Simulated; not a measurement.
**Is this structure of SiPt$_{2}$F$_{6}$ stable?**

Atoms and cell were relaxed at zero pressure (-19.4 % in volume from the start). The relaxed cell:

```yaml
crystal:
  lattice:
    - [2.43295, 4.21400, 0.00000]
    - [-2.43295, 4.21400, 0.00000]
    - [0.00000, 0.00000, 6.39249]
  atoms:
    - { symbol: Pt, position: [0.33333, 0.33333, 0.57962] }
    - { symbol: Pt, position: [0.66667, 0.66667, 0.42038] }
    - { symbol: Si, position: [0.00000, 0.00000, 0.00000] }
    - { symbol: F, position: [0.16178, 0.67644, 0.84385] }
    - { symbol: F, position: [0.16178, 0.16178, 0.84385] }
    - { symbol: F, position: [0.67644, 0.16178, 0.84385] }
    - { symbol: F, position: [0.83822, 0.32356, 0.15615] }
    - { symbol: F, position: [0.32356, 0.83822, 0.15615] }
    - { symbol: F, position: [0.83822, 0.83822, 0.15615] }
```

Space group P-3m1 (No. 164); conventional cell a = 4.866 Å, b = 4.866 Å, c = 6.392 Å, α = 90.00°, β = 90.00°, γ = 120.00°.

Computed with plane-wave PAW DFT: PBE, 420 eV cutoff, 5×5×6 Γ-centred mesh, fermi-dirac occupations of width 0.100 eV. Spin: none; no U, no spin-orbit coupling.

Where does it lie against the elements?

-1.487 eV an atom at 0 K against the elements' lowest computed crystals and the free molecules of gases, with no empirical correction.

Is it stable against splitting into other phases?

Among the phases that we computed and relaxed alike, the lowest mixture with other formulas is 17 % Pt + 28 % PtF4 + 56 % SiF$_{4}$ (shares of atoms). The cell lies 610 meV an atom above it, so it would gain by splitting into them.

The start was: a known structure type with other elements put in, at an estimated volume. An invented cell need not be a known compound.

Caveats: differences under 20 meV an atom lie within the error of meshes and cutoff; no moments were allowed, so a magnetic state may lie lower; the relaxation keeps the start's symmetry, so a distorted cell may lie lower; a metal without spin among anions, where moments or a distortion may lower the energy; no spin-orbit coupling, which can move compounds of heavy elements by tens of meV.

The run behind this (9 atoms in its input) needed 1.7 min (wall time) on 2 threads of Intel Xeon 6975P-C (Granite Rapids), with a peak memory of 0.64 GiB. The command was `dft run input.yaml --threads 2 --pin off --max-ram 3584MiB --backend cpu --events-out ev --progress --plain --runs-dir out`. The host was shared, and the program was a development build.
